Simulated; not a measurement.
**RaCl2 (CdCl2 type): other levels of theory at one geometry**

One table from this session's results is given with a row withheld; the runs are named, their logs left out.

Method: DFT at several levels, plane waves, PAW.

2 further runs of the same task are left out: 2 that didn't finish.

**Starting point**

Symmetry: R-3m, No. 166, trigonal system. The conventional cell has a = 4.964 Å, b = 4.964 Å, c = 24.567 Å, α = 90.00°, β = 90.00°, γ = 120.00°. Ra (site symmetry -3m) is surrounded by 6 Cl at 3.18 Å. Cl (site symmetry 3m) is surrounded by 3 Ra at 3.18 Å.

Structure file:

```cif
data_structure
_symmetry_space_group_name_H-M 'P 1'
_symmetry_Int_Tables_number 1
_cell_length_a 8.6762
_cell_length_b 8.6762
_cell_length_c 8.6762
_cell_angle_alpha 33.248
_cell_angle_beta 33.248
_cell_angle_gamma 33.248
_cell_volume 174.78
loop_
_atom_site_label
_atom_site_type_symbol
_atom_site_fract_x
_atom_site_fract_y
_atom_site_fract_z
_atom_site_occupancy
Ra1 Ra 0.00000 0.00000 0.00000 1
Cl1 Cl 0.27722 0.27722 0.27722 1
Cl2 Cl 0.72278 0.72278 0.72278 1
```

This cell comes from an earlier session at PBE: 58.260 Å³/atom at 0.00 GPa, on a 6×6×6 mesh, mesh gap 5.07 eV.

Levels to run: PBE+SOC; r²SCAN; PBEsol; LDA. Hardware: 2 threads of AMD EPYC 7R43 (Zen 3), shared host.

The first run:

input.yaml reads:

```yaml
crystal:
  lattice:
    - [2.4821781898, 1.433086246, 8.1890792856]
    - [-2.4821781898, 1.433086246, 8.1890792856]
    - [0.0, -2.8661724921, 8.1890792856]
  atoms:
    - { symbol: Ra, position: [0.0, 0.0, 0.0] }
    - { symbol: Cl, position: [0.2772195737, 0.2772195737, 0.2772195737] }
    - { symbol: Cl, position: [0.7227804263, 0.7227804263, 0.7227804263] }
basis:
  ecutwfc: 600
  ecutrho_ratio: 5
kpoints:
  mp_grid: { grid: [6, 6, 6] }
hamiltonian:
  xc: pbe
scf:
  occupations: { method: gaussian, width: 0.05 }
output:
  forces: true
  stress: true
  eigenvalues: true
  populations: true
  dos: { projected: true, de: 0.02 }
  write_density: true
  write_potential: true
  elf: true
  volumetric_format: npy
magnetization:
  noncollinear: true
  spin_orbit: true
```

The run is started by

```
$ dft run input.yaml --threads 2 --pin off --max-ram 3072MiB --backend cpu --events-out ev --progress --plain --runs-dir out
```

Steps of the session up to this table: PBE+SOC; r²SCAN; PBEsol; LDA.

One table of the session follows, with a row left open; its other results are not shown here.

| level | gap on the mesh (eV) | pressure (GPa) |
| --- | --- | --- |
| PBE | 5.07 | 0.0 |
| LDA | 4.85 | -1.4 |
| PBEsol | 5.08 | -0.8 |
| PBE+SOC | 5.05 | 0.0 |
| r²SCAN | ? | ? |

**Question.** Estimate the row for r²SCAN.

**Answer.** gap on the mesh (eV): 5.85; pressure (GPa): -0.1. In the column «gap on the mesh (eV)» it is the highest.

The pressure runs from -1.4 GPa (LDA) to 0.0 GPa (PBE); a negative pressure means that level wants a smaller cell, a positive one a larger cell. The gap is widest with r²SCAN (5.85 eV) and narrowest with LDA (4.85 eV). Total energies of different levels have different zeros and can't be compared.

Caveats from the session: Warnings in the runs' records: xc potential rough in thin density.

Wall time of the runs with 3 atoms in the input: LDA single point, 5.9 s; PBEsol single point, 6.1 s; r2SCAN single point, 15 s; PBE single point, 32 s; PBE single point with spin-orbit coupling, 43 s. They ran on 2 threads of AMD EPYC 7R43 (Zen 3). This isn't a like-for-like benchmark. The machines were shared with other jobs. The program was a development build.
